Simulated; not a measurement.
Theory: DFT PBE, scalar-relativistic, plane waves, PAW. Settings: cutoff 420 eV, Γ-centred meshes spaced at most about 0.3 Å⁻¹, and about 0.25 Å⁻¹ or finer for metals (2π included), Gaussian smearing. No spin polarisation.

These are static total energies at zero pressure.

Compare these two cells of CdHg5S6, each relaxed at this level.

A.

```
CELL_PARAMETERS angstrom
4.23270 0.00000 0.00000
-2.11635 3.66563 0.00000
0.00000 0.00000 20.70012
ATOMIC_POSITIONS crystal
Cd 0.00000 0.00000 0.83252
Hg 0.00000 0.00000 0.16578
Hg 0.00000 0.00000 0.50036
Hg 0.66667 0.33333 0.99867
Hg 0.66667 0.33333 0.33308
Hg 0.66667 0.33333 0.66785
S 0.00000 0.00000 0.29157
S 0.00000 0.00000 0.62611
S 0.00000 0.00000 0.95728
S 0.66667 0.33333 0.12436
S 0.66667 0.33333 0.45884
S 0.66667 0.33333 0.79358
```

B.

```
CELL_PARAMETERS angstrom
4.23009 0.00000 0.00000
-2.11505 3.66337 0.00000
0.00000 0.00000 20.70450
ATOMIC_POSITIONS crystal
Cd 0.00000 0.00000 0.00049
Hg 0.33333 0.66667 0.83441
Hg 0.66667 0.33333 0.66734
Hg 0.00000 0.00000 0.50004
Hg 0.33333 0.66667 0.33276
Hg 0.66667 0.33333 0.16530
S 0.00000 0.00000 0.87623
S 0.33333 0.66667 0.70923
S 0.66667 0.33333 0.54203
S 0.00000 0.00000 0.37476
S 0.33333 0.66667 0.20750
S 0.66667 0.33333 0.03991
```

Question: Which form is favoured at zero pressure, and by what margin per atom?

Answer: They are level within the accuracy (2 meV/atom apart, with B the lower in these runs). A has Cd and Hg ordered on wurtzite sites, space group P3m1 (No. 156), 26.8 Å³/atom and no gap on its mesh; B has Cd and Hg ordered on zinc blende sites, space group P3m1 (No. 156), 26.7 Å³/atom and no gap. In A, around Cd lie 4 S at 2.57–2.58 Å; around Hg on its first site lie 4 S at 2.59–2.60 Å; around S on its first site lie 4 Hg at 2.59–2.60 Å; 9 more sites not described. In B, around Cd lie 4 S at 2.57–2.58 Å; around Hg on its first site lie 4 S at 2.59 Å; S on its first site has 1 Cd at 2.57 Å and 3 Hg at 2.59 Å; 9 more sites not described. Both come from invented guesses.

The k mesh leaves some 4 meV/atom of noise in the energy of each metallic cell. Spin–orbit coupling, which can matter for Hg, is left out. Cells relaxed within their symmetry can be saddle points.
